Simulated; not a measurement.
Relaxed sheet of NbSeS (a trial structure of the 1H type), cell area A = 9.878 Å²:

```
CELL_PARAMETERS angstrom
3.37737 0.00000 0.00000
-1.68868 2.92489 0.00000
0.00000 0.00000 32.00000
ATOMIC_POSITIONS crystal
Nb 0.00000 0.00000 0.50237
S 0.33333 0.66667 0.54948
Se 0.33333 0.66667 0.44815
```

All numbers below come from DFT PBE+D3(BJ), scalar-relativistic, plane waves, PAW. Settings: cutoff 420 eV, Γ-centred mesh 15×15×1 on the computed 3-atom cell, Gaussian smearing of 0.10 eV; no spin polarisation. The sheet is isolated along c (Coulomb cut-off).

Under biaxial strain, atoms relaxed, stress positive in compression; ΔE is the free energy at this smearing, of which the stress is the derivative:

| strain (%) | σxx (N/m) | σyy (N/m) | ΔE (meV/cell) | thickness (Å) |
| --- | --- | --- | --- | --- |
| -2 | 2.904 | 2.904 | 34.43 | 3.289 |
| +2 | -2.504 | -2.504 | 32.10 | 3.199 |

Task: Which in-plane elastic constants follow from the stresses?

Result: With εxx = εyy = ε the tension along x is (C11 + C12)ε. The central difference gives C11 + C12 = (2.904 − (-2.504))/0.04 = 135.2 N/m and C22 + C12 = 135.2 N/m. The layer modulus for a change of area, (C11 + C22 + 2C12)/4, is 67.6 N/m.

Task: Do the energies agree?

Result: The second difference [ΔE(−ε) + ΔE(+ε)]/(A·ε²) = (34.43 + 32.10) meV/(9.878 Å² × 0.0004) × 16.02 N/m per eV/Å² = 269.7 N/m should equal C11 + C22 + 2C12 = 270.4 N/m; they differ by 0.2 %, so the two routes agree. The stress in compression and in tension differ in size because of the third-order constants.

Task: The unstrained thickness between the outer atoms is 3.243 Å. How does it respond?

Result: d ln t/dε = (3.199 − 3.289)/(3.243 × 0.04) = -0.69: the sheet thins as it is stretched, as its bonds turn towards the plane.

Spin polarisation was left out, and a magnetic state may lie lower.

Wall-clock times with 3 atoms in the input, where recorded: PBE+D3(BJ) relaxation (5 runs), 87 s to 2.2 min each; PBE+D3(BJ) cell relaxation, 1.8 min. They ran on one thread (processor not recorded). The times give a sense of scale, and aren't a controlled comparison. The program was a development build.
